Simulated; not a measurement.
# AlGaO3: the band gap up the ladder of functionals

An exercise on one series of results from a longer session: the logs are not shown, and one member is left open.

Code: an electronic-structure code. PAW datasets, plane waves. (Calculated; spin-unpolarised; the phase may be known or hypothetical.)

## The cell

The cell was relaxed beforehand with r2SCAN.

Space group R-3 (No. 148), trigonal; conventional cell a = 4.868 Å, c = 13.241 Å, 9.06 Å³ an atom. Near Al stand 6 O at 1.87–1.96 Å; near Ga stand 6 O at 1.91–2.09 Å; near O stand 2 Al at 1.87–1.96 Å and 2 Ga at 1.91–2.09 Å.

Structure file:

```
CELL_PARAMETERS angstrom
2.43412 1.40534 4.41373
-2.43412 1.40534 4.41373
0.00000 -2.81068 4.41373
ATOMIC_POSITIONS crystal
Al 0.84910 0.84910 0.84910
Ga 0.64155 0.64155 0.64155
Ga 0.35845 0.35845 0.35845
Al 0.15090 0.15090 0.15090
O 0.76288 0.44264 0.05276
O 0.94724 0.23712 0.55736
O 0.05276 0.76288 0.44264
O 0.44264 0.05276 0.76288
O 0.55736 0.94724 0.23712
O 0.23712 0.55736 0.94724
```

Set-up of the first run:

File input.yaml:

```yaml
crystal:
  lattice:
    - [2.4341232325, 1.4053417036, 4.4137302667]
    - [-2.4341232325, 1.4053417036, 4.4137302667]
    - [0.0, -2.8106834071, 4.4137302667]
  atoms:
    - { symbol: Al, position: [0.849100697, 0.849100697, 0.849100697] }
    - { symbol: Ga, position: [0.6415535563, 0.6415535563, 0.6415535563] }
    - { symbol: Ga, position: [0.3584464437, 0.3584464437, 0.3584464437] }
    - { symbol: Al, position: [0.150899303, 0.150899303, 0.150899303] }
    - { symbol: O, position: [0.7628803002, 0.4426377202, 0.0527565711] }
    - { symbol: O, position: [0.9472434289, 0.2371196998, 0.5573622798] }
    - { symbol: O, position: [0.0527565711, 0.7628803002, 0.4426377202] }
    - { symbol: O, position: [0.4426377202, 0.0527565711, 0.7628803002] }
    - { symbol: O, position: [0.5573622798, 0.9472434289, 0.2371196998] }
    - { symbol: O, position: [0.2371196998, 0.5573622798, 0.9472434289] }
kpoints:
  mp_grid: { grid: [6, 6, 6] }
  band_path:
    path:
      - [[0.0, 0.0, 0.0], [-0.5, -0.5, -0.5], [-0.5, -0.2342533338981, -0.7657466661019]]
      - [[-0.2342533338981, 0.2342533338981, -0.5], [1.354107981431e-16, 6.473180522171e-17, -0.5], [0.0, 0.0, 0.0], [1.433907788993e-16, 0.367126666949, -0.367126666949]]
      - [[-0.367126666949, 1.841066226119e-17, -0.632873333051], [-0.5, -1.21712168018e-17, -0.5], [0.0, 0.0, 0.0]]
    npoints: 10
hamiltonian:
  xc: pbe
scf:
  occupations: { method: fermi_dirac, width: 0.02 }
  n_extra_bands: 6
output:
  forces: true
  stress: true
  eigenvalues: true
```

Run with:

```bash
dft run input.yaml --threads 4 --pin off --max-ram 6451MiB --backend cpu --events-out ev --progress --plain --runs-dir out
```

Steps of the session up to this table: PBE band path; r2SCAN; HSE06; PBE+SOC at the same geometry; Single point with PBE0.

One table of the session follows, with a row left open; its other results are not shown here.

| level | gap (eV) |
| --- | --- |
| PBE | 4.22 |
| r2SCAN | 4.98 |
| HSE06 | 6.04 |
| PBE+SOC | 4.22 |
| PBE0 | ? |

Estimate the missing values for PBE0.

**Answer.** gap (eV): 6.78. In the column «gap (eV)» it is the highest.

Meshes: PBE 6×6×6, r2SCAN 6×6×6, HSE06 4×4×4, PBE+SOC 6×6×6, PBE0 4×4×4

In words: The gap runs from 4.22 eV (PBE+SOC) to 6.78 eV (PBE0). PBE reaches 70 % of the HSE06 value, and r2SCAN 82 %. PBE0 lies 0.74 eV above HSE06, which differs from it by screening the long-range exchange.

Caveats from the session: Warnings in the runs' records: stress scf threshold loose, stress exchange threshold loose.

Timing: 5 timed runs behind this (inputs of 10 atoms) took 4.9 to 95 s of wall time each (median 26 s), on 4 threads of Arm Neoverse V1. For example: PBE band structure, 4.9 s; r2SCAN single point, 8.4 s; HSE06 single point, 94 s; PBE0 single point, 95 s. The times give a sense of scale, and aren't a controlled comparison. The hosts were shared with other jobs. The program was a development build.
